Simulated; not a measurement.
**6 guesses for ZnGe2N and where they end**

All numbers below come from DFT PBE, scalar-relativistic, plane waves, PAW. Settings: cutoff 420 eV, Γ-centred meshes spaced at most about 0.3 Å⁻¹, and about 0.25 Å⁻¹ or finer for metals (2π included), Gaussian smearing. No spin polarisation in the final relaxations.

Each guess was relaxed in cell and atoms at zero pressure, within the symmetry of its start. Temperature and zero-point effects are left out. Coordination counts Ge or N atoms around Zn (for each partner element, those within 1.25 times its shortest distance or 1.15 times the sum of covalent radii, where it is the nearest in units of that sum or under 1.3; a plus sign parts groups by distance over the sum of covalent radii; the shortest distance is added where it exceeds 1.18 times the sum of covalent radii).

```csv
guess,made from,start group,V start (Å³/atom),end group,V end (Å³/atom),coordination at the end,gap on mesh (eV),E over the lowest end (meV/atom)
1,ErAgSn2 type,P4/mmm,14.5,P4/mmm,14.8,Zn 8,0,579
2,CsBr2F type,P4/mmm,16.0,P4/mmm,16.1,Zn 12,0,20
3,AgPdO2 type,Pmmm,16.2,Pmmm,17.6,Zn 4,0,0
4,random cell,P6/mmm,28.9,?,?,?,?,?
5,Fe2PtRh type,P4/mmm,15.5,P4/mmm,15.2,Zn 8 from 3.1 Å,0,360
6,random cell,P6mm,15.5,P6/mmm,17.7,Zn 2,0,353
```

Guess 4 as it starts:

Space group P6/mmm (No. 191). a = 4.733 Å, b = 4.733 Å, c = 5.963 Å, α = 90.00°, β = 90.00°, γ = 120.00°
```
atom  site  symmetry       x       y       z
  Zn    1a     6/mmm  0.0000  0.0000  0.0000
  Ge    2c      -6m2  0.3333  0.6667  0.0000
   N    1b     6/mmm  0.0000  0.0000  0.5000
```

Problem. Predict the end of this guess and its energy over the lowest end.

Solution. It ends in space group P6/mmm (No. 191), with a = 4.897 Å, c = 3.587 Å, 18.6 Å³/atom and no gap. It lies 0.55 eV/atom over the lowest end, above guess 5 and below guess 1. Counting Ge or N atoms around Zn, this end has Zn 2+6 and the lowest (guess 3) has Zn 4.

```
Zn Ge N
1.0
     4.89672    0.00000    0.00000
    -2.44836    4.24068    0.00000
     0.00000    0.00000    3.58693
Zn Ge N
1 2 1
Direct
  0.00000 0.00000 0.00000
  0.33333 0.66667 0.00000
  0.66667 0.33333 0.00000
  0.00000 0.00000 0.50000
```

Formation energies are uncorrected and refer to the elements' standard structures at the same level (N₂ as a molecule).

Problem. Is the lowest end bound against the elements?

Solution. No: its formation energy is +0.42 eV/atom. A positive value: parting into the elements would lower its energy.

The k mesh leaves some 4 meV/atom of noise in the energy of each metallic cell. Weakly bound directions are ill-defined at this level, which has no dispersion term (P6/mmm at 17.7 Å³/atom), and this can change margins and order among such cells. In Pmmm, P4/mmm at 16.1 Å³/atom, P6/mmm at 17.7 Å³/atom, P4/mmm at 15.2 Å³/atom, P6/mmm at 18.6 Å³/atom and others an odd number of electrons in the primitive cell allows no gap without spin; a larger cell or a magnetic state could open one. Cells relaxed within their symmetry can be saddle points. A lower structure may well exist outside this small set. Some types were kept out of the candidates beforehand, so the set may lack a known form.

Cost: 6 of the runs behind this (PBE cell relaxation; inputs of 4 atoms) took 81 s to 3 min of wall time each (median 95 s), on one thread of Arm Neoverse V2. Launch command: `dft run input.yaml --threads 1 --pin off --max-ram 2560MiB --backend cpu --events-out ev --progress --plain --runs-dir out`. The hosts were shared, and the program was a development build.
